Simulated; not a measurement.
WS2, 3R-MoS2 type, relaxed with r2SCAN+rVV10, was run under altered settings. All numbers are computed, without spin polarisation but where a row says otherwise.

```yaml
crystal:
  lattice:
    - [1.58589, 0.91561, 6.23747]
    - [-1.58589, 0.91561, 6.23747]
    - [0.00000, -1.83122, 6.23747]
  atoms:
    - { symbol: W, position: [0.99999, 0.99999, 0.99999] }
    - { symbol: S, position: [0.41680, 0.41680, 0.41680] }
    - { symbol: S, position: [0.24988, 0.24988, 0.24988] }
```

The base run's other keys:
```yaml
kpoints:
  mp_grid: { grid: [6, 6, 6] }
hamiltonian:
  xc: pbe
scf:
  occupations: { method: fixed }
  n_extra_bands: 4
```

It takes 8 iterations with 1041 plane waves at 420 eV and 32 k points, and leaves a mean stress of +3.28 GPa. The gap over this mesh is 1.079 eV. It ran on 4 threads of Arm Neoverse N1 (shared host).

Outcomes, with energy and stress as changes against the base:

| setting | outcome | ΔF (meV/atom) | Δ mean stress (GPa) | gap on the mesh (eV) | iterations | wall time |
| --- | --- | --- | --- | --- | --- | --- |
| hamiltonian.xc: pbesol | converged | – | -5.04 | 1.036 | 8 | 1.7 s |
| scf.occupations: fermi_dirac 0.2 | converged | -0.7 | +0.01 | 1.079 | 8 | 1.6 s |
| scf.occupations: methfessel_paxton 0.2 | converged | 0.0 | 0.00 | 1.079 | 8 | 1.6 s |
| accuracy: high | converged | 0.0 | 0.00 | 1.079 | 10 | 2 s |
| scf.mixing.preconditioner: none | converged | 0.0 | 0.00 | 1.079 | 8 | 1.6 s |
| kpoints.mp_grid.grid: [5, 5, 5] | converged | -0.8 | 0.00 | 1.177 | 8 | 1.1 s |
| basis.ecutrho_ratio: 12 | converged | 0.0 | 0.00 | 1.079 | 8 | 1.8 s |
| hamiltonian.dispersion: d4 | converged | -435 | -3.66 | 1.079 | 8 | 1.6 s |
| basis.ecutwfc: 750 | converged | -0.7 | -0.01 | 1.079 | 8 | 3.2 s |
| scf.occupations: gaussian 0.2 | converged | 0.0 | 0.00 | 1.079 | 8 | 1.6 s |
| basis.ecutwfc: 250 | converged, warned | +229 | +0.43 | 1.079 | 8 | 1.1 s |
| scf.convergence.dr2_threshold: 0.0001 | converged, warned | 0.0 | 0.0 | 1.079 | 6 | 1.6 s |
| basis.ecutwfc: 500 | converged | -0.5 | -0.01 | 1.079 | 8 | 1.8 s |
| scf.max_iter: 2 | not converged | – | – | – | 2 | 1.2 s |

A dash marks a value that wasn't obtained or can't be compared. Stress is positive in compression. The base took 2.2 s.

- hamiltonian.xc: pbesol. The mean stress moves by -5.04 GPa and the gap on the mesh by -0.042 eV (to 1.036). It's another functional on the same cell, so totals aren't comparable.
- kpoints.mp_grid.grid: [5, 5, 5]. The free energy moves by -0.8 meV an atom, the mean stress by 0.00 GPa and the gap on the mesh by +0.099 eV (to 1.177). The gap changes mostly because other points are sampled; a mesh that misses a band edge overestimates it. The mesh is too coarse.
- hamiltonian.dispersion: d4. The free energy moves by -435 meV an atom, the mean stress by -3.66 GPa and the gap on the mesh by 0.000 eV (to 1.079). D4, pair terms with charge-dependent coefficients and a three-body term, adds to energy, forces and stress after the SCF and leaves the bands alone.
- basis.ecutwfc: 250. 485 plane waves in place of 1041. The free energy moves by +229 meV an atom, the mean stress by +0.43 GPa and the gap on the mesh by +0.001 eV (to 1.079). The basis is too small: these are errors of the cutoff. Warned: cutoff below recommended.
- scf.convergence.dr2_threshold: 0.0001. It converges in 6 iterations against the base's 8. Even so loose a threshold leaves the results unchanged here, which can't be counted on. Warned: force scf threshold loose, stress scf threshold loose.
- scf.max_iter: 2. The run did not converge. It stopped after 2 iterations; the base needs 8. Nothing that it printed is a property of the solid. Error: did not converge after 2 iterations: dr2 = 2.20e-2 (threshold 1.00e-7), under the density mixer `msr1`, which `scf.mixing.algorithm: auto` chose by the deck's other keys (type `scf.mixing.algorithm: msr1` to keep it) […]

Within 1 meV an atom, 0.1 GPa and 0.005 eV of the base stay: scf.occupations: fermi_dirac 0.2; scf.occupations: methfessel_paxton 0.2; accuracy: high; scf.mixing.preconditioner: none; basis.ecutrho_ratio: 12; basis.ecutwfc: 750; scf.occupations: gaussian 0.2; scf.convergence.dr2_threshold: 0.0001; basis.ecutwfc: 500.

Spin-orbit coupling is left out, which matters wherever the heavy atoms make up the band edges.
